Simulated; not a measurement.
Polymorphs of Sb₃Pb

All numbers below come from an electronic-structure code, DFT PBE, scalar-relativistic, plane waves, PAW. Settings: cutoff 420 eV, Γ-centred meshes spaced at most about 0.3 Å⁻¹, and about 0.25 Å⁻¹ or finer for metals (2π included), Gaussian smearing. No spin polarisation.

The zero of energy is the elements' standard structures at the same level; no fitted shifts are applied.

Temperature and zero-point effects are left out. Only the structures computed here compete, so a lower one can exist. For metals, differences of a few meV/atom aren't resolved. These runs have no spin–orbit coupling, which can matter for Pb and Sb.

Invented guesses and database cells were relaxed alike, and ends that match in structure were merged. ΔE counts from the first row. Coordination counts Sb atoms around Pb (those within 1.25 times the shortest such distance or 1.15 times the sum of covalent radii; a plus sign parts nearer from farther groups; the shortest distance is added where it is long for a bond). The ends were matched against large subsets of the Crystallography Open Database and the Materials Project, so a missing match doesn't prove that a structure is unreported.

```tsv
#	reached from	type and space group	atoms	Å³/atom	coordination	ΔE (meV/atom)	gap on mesh (eV)	in databases	checks
1	random cell	Im-3m (No. 229)	4	31.2	Pb 6	0	0.00	no match	imaginary modes at Γ (to 48i cm⁻¹)
2	a Materials Project cell	Ni3Sn (D0_19), P6_3/mmc (No. 194)	8	28.9	Pb 12 from 3.4 Å	118	0.00	Materials Project	-
3	anti-BiF3 (D0_3) type (Fm-3m)	BiF3 (D0_3), Fm-3m (No. 225)	4	28.5	Pb 8+6	128	0.00	no match	-
4	Cu3Au (L1_2) type (Pm-3m)	Cu3Au (L1_2), Pm-3m (No. 221)	4	29.0	Pb 12 from 3.4 Å	148	0.00	no match	-
5	TiAl3 (D0_22) type (I4/mmm)	TiAl3 (D0_22), I4/mmm (No. 139)	4	29.2	Pb 4+8	148	0.00	no match	-
6	V3Pd type (Pm-3n)	A15, Pm-3n (No. 223)	8	29.4	Pb 12 from 3.4 Å	209	0.00	no match	-
```

The lowest: Space group Im-3m (No. 229), cubic, a = 6.300 Å. Around Sb lie 2 Pb at 3.15 Å and 4 Sb at 3.15 Å; Pb has 6 Sb at 3.15 Å. Its energy over the elements is +0.06 eV/atom. It can't be a ground state, since the elements alone are lower. It is an invented cell; the lowest one relaxed from a database has the Ni3Sn (D0_19) type, space group P6_3/mmc (No. 194) and lies 118 meV/atom higher.

```cif
data_structure
_symmetry_space_group_name_H-M 'Im-3m'
_symmetry_Int_Tables_number 229
_cell_length_a 6.2996
_cell_length_b 6.2996
_cell_length_c 6.2996
_cell_angle_alpha 90.000
_cell_angle_beta 90.000
_cell_angle_gamma 90.000
_cell_volume 250.00
loop_
_atom_site_label
_atom_site_type_symbol
_atom_site_symmetry_multiplicity
_atom_site_Wyckoff_symbol
_atom_site_fract_x
_atom_site_fract_y
_atom_site_fract_z
_atom_site_occupancy
Sb1 Sb 6 b 0.50000 0.00000 0.00000 1
Pb1 Pb 2 a 0.00000 0.00000 0.00000 1
```

The second: Space group P6_3/mmc (No. 194), hexagonal, a = 6.770 Å, c = 5.822 Å. Sb has 8 Sb at 3.28–3.49 Å and 4 Pb at 3.39–3.54 Å; around Pb lie 12 Sb at 3.39–3.54 Å. Counting Sb atoms around Pb, the first has Pb 6 and the second has Pb 12 from 3.4 Å. Cells relaxed within their symmetry can be saddle points. Some structure types and database cells were kept out of the candidates from the start, so a known form may be missing.
